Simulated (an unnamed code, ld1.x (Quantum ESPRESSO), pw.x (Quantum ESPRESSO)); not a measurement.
# From atom to crystal: PAW potential for Tc (Z = 43)

* Element: Tc
* Generator: ld1.x (Quantum ESPRESSO) 7.5
* Type: PAW
* Functional: PBE
* Relativity: scalar-relativistic
* Frozen core: [Kr]
* Valence charge: 7
* Reference configuration: 4d5 5s2 5p0
* Partial waves: 5s (bound): rcut 2.45, rcutus 3.05 bohr; 5s channel at 2.85 Ry: rcut 2.45, rcutus 3.05 bohr; 5p (bound, empty): rcut 2.90, rcutus 3.10 bohr; 5p channel at 2.6 Ry: rcut 2.90, rcutus 3.10 bohr; 4d (bound): rcut 1.55, rcutus 1.70 bohr; 4d channel at 4.5 Ry: rcut 1.55, rcutus 1.70 bohr
* Local potential: all-electron potential smoothed inside 1.95 bohr (lloc = -1)
* Core correction: none
* Augmentation charge: PSQ, inside the norm-conserving radii

Atomic tests: cutoffs needed: 35 Ry and 55 Ry (the cutoffs (Ry, on a coarse ladder) from which the occupation-weighted sum of valence levels, in a spherical-Bessel basis at the reference potential, stays within 10 and 1 mRy of its value at 400 Ry); ghost test: ghost state, extra bound levels that the all-electron valence spectrum of the same l lacks: s at -47.8 eV; a true bound ghost makes a file unfit for plane-wave use (spherical-Bessel basis up to 400 Ry, 20 bohr box); largest excitation error: -651 meV (all-electron minus pseudo) for 4d3 5s0 5p0, out of 7 test configurations.

Crystal test: fcc Tc in pw.x 7.5, no spin, 15³ k-points, Fermi–Dirac smearing 0.01 Ry, cutoffs 70/560 Ry. The lattice is a test structure that the element need not adopt, and mesh and smearing are coarse.

pw.x input:

```
&control
  calculation='scf', prefix='x', pseudo_dir='./', outdir='./tmp', tstress=.true., disk_io='none'
/
&system
  ibrav=0, nat=1, ntyp=1, ecutwfc=70, ecutrho=560, nbnd=11,
  occupations='smearing', smearing='fd', degauss=0.01
/
&electrons
  conv_thr=1e-09, mixing_beta=0.4, electron_maxstep=70
/
ATOMIC_SPECIES
Tc 1.0 Tc.UPF
CELL_PARAMETERS angstrom
  0.00000000 1.93734962 1.93734962
  1.93734962 0.00000000 1.93734962
  1.93734962 1.93734962 0.00000000
ATOMIC_POSITIONS crystal
Tc 0.0000 0.0000 0.0000
K_POINTS automatic
15 15 15 0 0 0
```

```bash
pw.x < Tc.scf.in > Tc.scf.out
```

Question: How does the run end?

Answer: Failed: no self-consistency to 1e-9 Ry within 70 iterations. The largest radius (3.10 bohr) exceeds half the bond length (2.59 bohr), so the spheres overlap, which is one possible source of error among others. Note: ghost state, extra bound levels that the all-electron valence spectrum of the same l lacks: s at -47.8 eV. A true bound ghost makes a file unfit for plane-wave use. The log shows:

```
Message from routine setup:
     using ibrav=0 with symmetry is DISCOURAGED, use correct ibrav instead
     lattice parameter (alat)  =       5.1775  a.u.
     unit-cell volume          =      98.1410 (a.u.)^3
     number of electrons       =         7.00
     number of Kohn-Sham states=           11
     kinetic-energy cutoff     =      70.0000  Ry
     charge density cutoff     =     560.0000  Ry
     scf convergence threshold =      1.0E-09
     Exchange-correlation= SLA  PW   PBX  PBC
     number of k points=   120  Fermi-Dirac smearing, width (Ry)=  0.0100
     iteration #  1     ecut=    70.00 Ry     beta= 0.40
     total energy              =    -272.94448702 Ry
     estimated scf accuracy    <      12.13808824 Ry
     iteration #  2     ecut=    70.00 Ry     beta= 0.40
     total energy              =    -274.30123723 Ry
     estimated scf accuracy    <       1.99428751 Ry
     iteration #  3     ecut=    70.00 Ry     beta= 0.40
     total energy              =    -274.56168965 Ry
     estimated scf accuracy    <       1.27822088 Ry
     iteration #  4     ecut=    70.00 Ry     beta= 0.40
     total energy              =    -274.67325335 Ry
     estimated scf accuracy    <       4.18117384 Ry
     [... 62 iterations left out ...]
     iteration # 67     ecut=    70.00 Ry     beta= 0.40
     total energy              =    -275.30356773 Ry
     estimated scf accuracy    <       0.00124203 Ry
     iteration # 68     ecut=    70.00 Ry     beta= 0.40
     total energy              =    -275.29595242 Ry
     estimated scf accuracy    <       0.00122262 Ry
     iteration # 69     ecut=    70.00 Ry     beta= 0.40
     total energy              =    -275.29440648 Ry
     estimated scf accuracy    <       0.00224025 Ry
     iteration # 70     ecut=    70.00 Ry     beta= 0.40
     total energy              =    -275.30871645 Ry
     estimated scf accuracy    <       0.00054340 Ry
     convergence NOT achieved after  70 iterations: stopping
     Message from routine punch:
     Nothing written, as per user request (disk_io='none')
```
